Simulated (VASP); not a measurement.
# C₆H₁₂: relaxation of the atoms

C₆H₁₂, molecule in box, 18 atoms in the cell. PBE; PAW potentials C, H (PBE set).

## Input

INCAR:
```
SYSTEM = H2C
  ALGO = Normal
  EDIFF = 1E-6
  EDIFFG = -0.02
  ENCUT = 450
  GGA = PE
  IBRION = 2
  ISIF = 2
  ISMEAR = 0
  LASPH = .True.
  LCHARG = .False.
  LREAL = Auto
  LWAVE = .False.
  NCORE = 2
  NELM = 100
  NSW = 80
  PREC = Normal
  SIGMA = 0.02
```

KPOINTS:
```
k-points
0
Gamma
  1 1 1
```

POSCAR:
```
H2C
1.0
   13.0000000000      0.0000000000      0.0000000000
    0.0000000000     13.0000000000      0.0000000000
    0.0000000000      0.0000000000     11.0000000000
C H
6 12
Direct
    0.4080810000      0.4357380000      0.5205260000
    0.5096930000      0.3882650000      0.4794740000
    0.6016120000      0.4525270000      0.5205260000
    0.5919190000      0.5642620000      0.4794740000
    0.4903070000      0.6117350000      0.5205260000
    0.3983880000      0.5474730000      0.4794740000
    0.4027060000      0.4319810000      0.6199510000
    0.3437640000      0.3907730000      0.4841650000
    0.5164750000      0.3100820000      0.5158350000
    0.5102600000      0.3817310000      0.3800490000
    0.6075530000      0.4497510000      0.6199510000
    0.6727110000      0.4193090000      0.4841650000
    0.6562360000      0.6092270000      0.5158350000
    0.5972940000      0.5680190000      0.3800490000
    0.4835250000      0.6899180000      0.4841650000
    0.4897400000      0.6182680000      0.6199510000
    0.3924470000      0.5502490000      0.3800490000
    0.3272890000      0.5806910000      0.5158350000
```

Commands:
```
cat potpaw_PBE.64/C/POTCAR potpaw_PBE.64/H/POTCAR > POTCAR
mpirun -np 4 vasp_gam > vasp.out
```

## Result

- Ionic steps: 26
- SCF steps in all: 151

Ionic steps:

| Step | Energy (eV) | Largest force (eV/A) | SCF steps |
|---|---|---|---|
| 1 | -99.06797 | 0.2277 | 24 |
| 2 | -99.05933 | 0.7010 | 14 |
| 3 | -99.07604 | 0.1913 | 14 |
| 4 | -99.08387 | 0.0894 | 12 |
| 5 | -99.08391 | 0.0933 | 4 |
| 6 | -99.08455 | 0.1783 | 6 |
| 7 | -99.08529 | 0.0669 | 6 |
| 8 | -99.08702 | 0.0348 | 4 |
| 9 | -99.08737 | 0.0298 | 10 |
| 10 | -99.08760 | 0.0491 | 4 |
| 17 | -99.08807 | 0.0672 | 2 |
| 18 | -99.08812 | 0.0654 | 2 |
| 19 | -99.08821 | 0.0621 | 3 |
| 20 | -99.08837 | 0.0581 | 4 |
| 21 | -99.08859 | 0.0551 | 4 |
| 22 | -99.08865 | 0.0759 | 5 |
| 23 | -99.08889 | 0.0515 | 4 |
| 24 | -99.08899 | 0.0325 | 4 |
| 25 | -99.08900 | 0.0252 | 3 |
| 26 | -99.08903 | 0.0178 | 3 |

VASP 6.6.1 took 342 s on 4 cores (Intel Xeon Platinum 8259CL @ 2.50GHz (Skylake/Cascade Lake)), a shared host.
